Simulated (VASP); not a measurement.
# CdS: relaxation of the cell

CdS, Fm-3m (no. 225), 2 atoms in the cell. RevPBE; PAW potentials Cd_sv_GW, S_GW (PBE set).

What the run is for: choice of potentials; Relaxation passes: 2.

## Input

INCAR.step1:
```
ALGO = Normal
EDIFF = 1E-7
EDIFFG = -0.005
EFERMI = MIDGAP
ENCUT = 540
GGA = RE
GGA_COMPAT = False
IBRION = 2
ISIF = 3
ISMEAR = 0
LASPH = True
LCHARG = False
LREAL = False
LWAVE = False
NELM = 120
NELMIN = 4
NSW = 60
PREC = Accurate
SIGMA = 0.03
```

INCAR.step3, as INCAR.step1 but for:
```
- EDIFFG = -0.005
- IBRION = 2
- ISIF = 3
- NELMIN = 4
- NSW = 60
+ ISIF = 2
```

KPOINTS:
```
k-points
0
Gamma
  7 7 7
```

POSCAR.step1:
```
CdS
1.0
    0.0000000000      2.7532440000      2.7532440000
    2.7532440000      0.0000000000      2.7532440000
    2.7532440000      2.7532440000      0.0000000000
Cd S
1 1
Direct
    0.0000000000      0.0000000000      0.0000000000
    0.5000000000      0.5000000000      0.5000000000
```

Commands (each step's output is kept before the next begins):
```
cat potpaw_PBE.64/Cd_sv_GW/POTCAR potpaw_PBE.64/S_GW/POTCAR > POTCAR
cp INCAR.step1 INCAR
cp POSCAR.step1 POSCAR
mpirun -np 1 vasp_std > vasp.out
cp CONTCAR POSCAR
mpirun -np 1 vasp_std > vasp.out
cp CONTCAR POSCAR
cp INCAR.step3 INCAR
mpirun -np 1 vasp_std > vasp.out
```

## Result

- Volume (A^3): 41.862
- Pressure left (GPa): 0.03
- Ionic steps: 4
- SCF steps in all: 60

Ionic steps (each pass sets up its plane waves anew for its first cell):

| Pass | Step | Energy (eV) | Volume (A^3/atom) | Pressure (GPa) | SCF steps |
|---|---|---|---|---|---|
| 1 | 1 | -5.31698 | 20.8706 | 0.23 | 14 |
| 1 | 2 | -5.31704 | 20.9596 | -0.10 | 9 |
| 1 | 3 | -5.31706 | 20.9311 | 0.00 | 9 |
| 2 | 4 | -5.31815 | 20.9311 | 0.03 | 14 |

The volume after each pass is 20.9311, 20.9311 A^3/atom.

Limits: this is another structure than the stable one of the compound.

VASP 6.6.1 took 52 s on 1 core (Intel Xeon 6975P-C (Granite Rapids)), a shared host.
